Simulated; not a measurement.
## TaNO: Electric field gradients

The cell is an entry of the Crystallography Open Database (COD), its atoms then relaxed with PBE in this cell.

Space group P2_1/c (No. 14); a = 4.9680, b = 5.0370, c = 5.1850 Å, β = 99.56°.

| site | Wyckoff | site symmetry | x | y | z |
| --- | --- | --- | --- | --- | --- |
| Ta | 4e | 1 | 0.2941 | 0.0455 | 0.2160 |
| N | 4e | 1 | 0.4417 | 0.7562 | 0.4806 |
| O | 4e | 1 | 0.0627 | 0.3269 | 0.3454 |

One atom of each set is listed.

Level of theory: DFT, r2SCAN, plane waves and PAW (field gradients read without the response of the frozen cores, which leaves them typically 4 to 6 % off), scalar-relativistic, 500 eV cutoff, Γ-centred 4×4×4 k-points, Fermi–Dirac smearing 0.02 eV.

Conventions: |V_zz| ≥ |V_yy| ≥ |V_xx|, η = (V_xx − V_yy)/V_zz, C_Q = eQV_zz/h.

¹⁸¹Ta: I = 7/2, Q = 3170 mb; ¹⁴N: I = 1, Q = 20.44 mb; ¹⁷O: I = 5/2, Q = -25.58 mb. Nuclear quadrupole moments: year-2017 set (Pyykkö).

```tsv
site	atoms	first shell	V_zz (10²¹ V/m²)	η	C_Q (MHz)
Ta	4	3 O at 2.01–2.17 Å, 4 N at 2.05–2.15 Å	-12.79	0.62	-980
N	4	4 Ta at 2.05–2.15 Å	1.09	0.59	0.541
O	4	3 Ta at 2.01–2.17 Å	-3.15	0.87	1.95
```

Without spin–orbit coupling the gradients at and beside Ta can be off by some per cent, at some sites by more.

The run behind this (12 atoms in its input) took 18 s on one thread of AMD EPYC 9R14 (Zen 4), with a peak memory of 0.81 GiB. Launch command: `dft run input.yaml --threads 1 --pin off --max-ram 3072MiB --backend cpu --events-out ev --progress --plain --runs-dir out`. The host was shared with other jobs. The program was a development build.
